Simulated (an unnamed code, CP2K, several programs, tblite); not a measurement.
Energy against volume for PbHfO₃, cubic perovskite, at fixed shape and fractional coordinates, computed by several methods (PBE and r2SCAN, where shown, with plane waves in the unnamed code); the cell shown is that of r2SCAN. Space group Pm-3m (No. 221), cubic; a = 4.132 Å in the conventional setting, 14.11 Å³ an atom. Pb has 12 O at 2.92 Å; Hf has 6 O at 2.07 Å; O has 2 Hf at 2.07 Å and 4 Pb at 2.92 Å. These are computed values for a spin-unpolarised cell that may be hypothetical; none is a measurement. Energies count from each curve's lowest point; fits are third-order Birch-Murnaghan.

```
Pb Hf O
1.0
     4.13200    0.00000    0.00000
     0.00000    4.13200    0.00000
     0.00000    0.00000    4.13200
Pb Hf O
1 1 3
Cartesian
  0.0000 0.0000 0.0000
  2.0660 2.0660 2.0660
  2.0660 2.0660 0.0000
  2.0660 0.0000 2.0660
  0.0000 2.0660 2.0660
```

Problem. PBE, on the shape of its own relaxed cell, gives
```csv
V (Å³/atom),E (meV/atom)
13.592,29.32
14.026,6.85
14.460,0.00
14.894,6.20
15.327,23.57
```
What equilibrium volume and bulk modulus follow?

Solution. V₀ = 14.46 Å³ an atom and B₀ = 161 GPa.

light PBE (260 eV, its own mesh), on the shape of the cell shown:
```
V (Å³/atom)  E (meV/atom)
     12.981        179.48
     13.545        117.61
     14.109          0.00
     14.674         74.90
     15.238        143.57
     15.803        122.05
```
The points scatter about a smooth fit, as a low cutoff and a light mesh can make them, so no fit is quoted.

GFN2-xTB (tblite), on the shape of the cell shown, as a cluster of 40 atoms at the zone centre:

| V (Å³/atom) | E (meV/atom) |
| --- | --- |
| 12.416 | 0.00 |
| 13.263 | 16.48 |
| 14.109 | 45.12 |
| 14.956 | 79.79 |
| 15.803 | 123.91 |

The lowest point is an end point, so the minimum isn't bracketed.

Problem. r2SCAN, on the shape of its own relaxed cell, gives
```csv
V (Å³/atom),E (meV/atom)
13.263,31.65
13.686,7.49
14.109,0.00
14.533,6.71
14.956,25.52
```
What equilibrium volume and bulk modulus follow?

Solution. V₀ = 14.11 Å³ an atom and B₀ = 179 GPa.

Problem. PBE/DZVP (CP2K), on the shape of the cell shown, gives
```
V (Å³/atom)  E (meV/atom)
     12.416        138.11
     13.263         32.10
     14.109          0.00
     14.956         22.39
     15.803         84.33
```
What equilibrium volume and bulk modulus follow?

Solution. V₀ = 14.14 Å³ an atom and B₀ = 168 GPa.

Wall-clock times: PBE single point in the unnamed code (11 runs, 5 atoms), 0.44 to 1.6 s each on 2 threads; r2SCAN single point in the unnamed code (5 runs, 5 atoms), 3.2 to 3.5 s each on 2 threads. They ran on Arm Neoverse V2. Each time covers all that its run computed. The hosts were shared with other jobs. The unnamed code was a development build.
